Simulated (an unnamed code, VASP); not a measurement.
## Mo: VASP beside the unnamed code

The input POSCAR:

```
Mo
1.0
    2.5529747183      0.0000000000      0.0000000000
    0.0000000000      2.5529747183      0.0000000000
    0.0000000000      0.0000000000      2.5529747183
Mo
1
Direct
    0.0000000000      0.0000000000      0.0000000000
```

File INCAR.step1:

```
PREC = Accurate ; ENCUT = 600
ISMEAR = 0 ; SIGMA = 0.1
LREAL = F ; LASPH = T
NELM = 80 ; GGA = PE
ALGO = Normal ; EDIFF = 1E-4
LWAVE = T ; LCHARG = F
```

The input INCAR.step2:

```
PREC = Accurate ; ENCUT = 600
EDIFF = 1E-6 ; ISMEAR = 0
SIGMA = 0.1 ; LREAL = F
LASPH = T ; NELM = 80
ALGO = Normal ; ISIF = 3
LWAVE = F ; LCHARG = F
METAGGA = R2SCAN ; LMIXTAU = T
IBRION = 2 ; NSW = 90
EDIFFG = -0.04 ; ISTART = 1
```

File KPOINTS:

```
regular mesh
0
Gamma
  6 6 6
```

Input for the unnamed code:

```yaml
crystal:
  lattice:
    - [2.5529747183, 0.0, 0.0]
    - [0.0, 2.5529747183, 0.0]
    - [0.0, 0.0, 2.5529747183]
  atoms:
    - { symbol: Mo, position: [0.0, 0.0, 0.0] }
basis:
  ecutwfc: 500
kpoints:
  mp_grid: { grid: [6, 6, 6] }
hamiltonian:
  xc: r2scan
scf:
  occupations: { method: gaussian, width: 0.1 }
  lower_state_search: "off"
output:
  forces: true
  stress: true
  eigenvalues: true
relax:
  adjacent_minimum: "off"
  f_tol: 0.04
  max_steps: 70
  cell: { stress_tol: 0.4 }
```

Alike in both runs: task relaxation of cell and atoms; functional r2SCAN; k mesh 6 × 6 × 6; occupations gaussian, width 0.1 eV; no spin polarisation.

|  | VASP | unnamed code |
| --- | --- | --- |
| version | VASP 6.6.1 | unnamed code |
| potentials or method | VASP PAW PBE potentials, release 64 (Mo_sv) | scalar-relativistic, plane waves, PAW |
| plane-wave cutoff (eV) | 600 | 500 |
| valence electrons in the cell | 14 | 14 |

|  | VASP | unnamed code | unnamed code less VASP |
| --- | --- | --- | --- |
| gap on the k mesh at the Fermi level, each at its own relaxed structure (eV) | none | none | - |
| relaxed volume (Å³/atom) | 17.34 | 17.27 | -0.073 |
| relaxed cell length with the largest relative difference (Å) | 2.588 | 2.585 | -0.0036 |
| energy change over the relaxation (meV/atom) | -18 | -14 | +4.2 |

A gap of «none» marks a metal or a gap that the smearing closes.

Caveats: the k mesh is coarse (spacing up to 0.41 Å⁻¹), so the values aren't converged; the PAW data sets were made with another functional, which shifts forces and pressure a little (VASP).
